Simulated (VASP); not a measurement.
# Hf: equation of state

Hf, P6_3/mmc (no. 194), 2 atoms in the cell. PBE; PAW potentials Hf_pv (PBE set).

What the run is for: equation of state; Volumes (times the given one): 0.91, 0.94, 0.97, 1, 1.03, 1.06, 1.09.

## Input

INCAR:
```
  ALGO = Normal
  EDIFF = 1E-7
  ENCUT = 580
  GGA = PE
  GGA_COMPAT = False
  ISIF = 2
  ISMEAR = 1
  KPAR = 2
  LASPH = True
  LCHARG = False
  LREAL = False
  LWAVE = False
  NELM = 120
  NSW = 0
  PREC = Accurate
  SIGMA = 0.05
```

KPOINTS:
```
Automatic mesh
0
Gamma
  16 16 9
  0 0 0
```

POSCAR.step1:
```
Hf
1.0
    3.0977688747      0.0000000000      0.0000000000
   -1.5488844374      2.6827465406      0.0000000000
    0.0000000000      0.0000000000      4.9012717536
Hf
2
Direct
    0.6666666667      0.3333333333      0.7500000000
    0.3333333333      0.6666666667      0.2500000000
```

POSCAR.step2:
```
Hf
1.0
    3.1314429137      0.0000000000      0.0000000000
   -1.5657214569      2.7119091138      0.0000000000
    0.0000000000      0.0000000000      4.9545506207
Hf
2
Direct
    0.6666666667      0.3333333333      0.7500000000
    0.3333333333      0.6666666667      0.2500000000
```

POSCAR.step3:
```
Hf
1.0
    3.1644078932      0.0000000000      0.0000000000
   -1.5822039466      2.7404576235      0.0000000000
    0.0000000000      0.0000000000      5.0067076179
Hf
2
Direct
    0.6666666667      0.3333333333      0.7500000000
    0.3333333333      0.6666666667      0.2500000000
```

POSCAR.step4:
```
Hf
1.0
    3.1967000000      0.0000000000      0.0000000000
   -1.5983500000      2.7684234083      0.0000000000
    0.0000000000      0.0000000000      5.0578000000
Hf
2
Direct
    0.6666666667      0.3333333333      0.7500000000
    0.3333333333      0.6666666667      0.2500000000
```

POSCAR.step5:
```
Hf
1.0
    3.2283525536      0.0000000000      0.0000000000
   -1.6141762768      2.7958353238      0.0000000000
    0.0000000000      0.0000000000      5.1078804847
Hf
2
Direct
    0.6666666667      0.3333333333      0.7500000000
    0.3333333333      0.6666666667      0.2500000000
```

POSCAR.step6:
```
Hf
1.0
    3.2593963094      0.0000000000      0.0000000000
   -1.6296981547      2.8227200050      0.0000000000
    0.0000000000      0.0000000000      5.1569977332
Hf
2
Direct
    0.6666666667      0.3333333333      0.7500000000
    0.3333333333      0.6666666667      0.2500000000
```

POSCAR.step7:
```
Hf
1.0
    3.2898597229      0.0000000000      0.0000000000
   -1.6449298614      2.8491020949      0.0000000000
    0.0000000000      0.0000000000      5.2051967674
Hf
2
Direct
    0.6666666667      0.3333333333      0.7500000000
    0.3333333333      0.6666666667      0.2500000000
```

Commands (each step's output is kept before the next begins):
```
cat potpaw_PBE.64/Hf_pv/POTCAR > POTCAR
cp POSCAR.step1 POSCAR
mpirun -np 2 vasp_std > vasp.out
cp POSCAR.step2 POSCAR
mpirun -np 2 vasp_std > vasp.out
cp POSCAR.step3 POSCAR
mpirun -np 2 vasp_std > vasp.out
cp POSCAR.step4 POSCAR
mpirun -np 2 vasp_std > vasp.out
cp POSCAR.step5 POSCAR
mpirun -np 2 vasp_std > vasp.out
cp POSCAR.step6 POSCAR
mpirun -np 2 vasp_std > vasp.out
cp POSCAR.step7 POSCAR
mpirun -np 2 vasp_std > vasp.out
```

## Result

- Equilibrium volume (A^3/atom): 22.443
- Bulk modulus (GPa): 107.5
- Pressure derivative of the modulus: 3.5
- Volume at zero printed pressure (A^3/atom): 22.439

Energy over volume:

| Volume (A^3/atom) | Energy (eV/atom) | Pressure (GPa) |
|---|---|---|
| 20.3661 | -9.85069 | 12.36 |
| 21.0375 | -9.89282 | 7.78 |
| 21.7089 | -9.91682 | 3.74 |
| 22.3803 | -9.92516 | 0.28 |
| 23.0517 | -9.91998 | -2.75 |
| 23.7231 | -9.90283 | -5.43 |
| 24.3945 | -9.87509 | -7.80 |

Limits: Every volume keeps the cell's shape and the atoms' fractional positions, so the modulus is that of a clamped cell, stiffer than the relaxed one, above all in layered crystals.

VASP 6.6.1 took 145 s on 2 cores (AMD EPYC 9R45 (Zen 5)), a shared host.
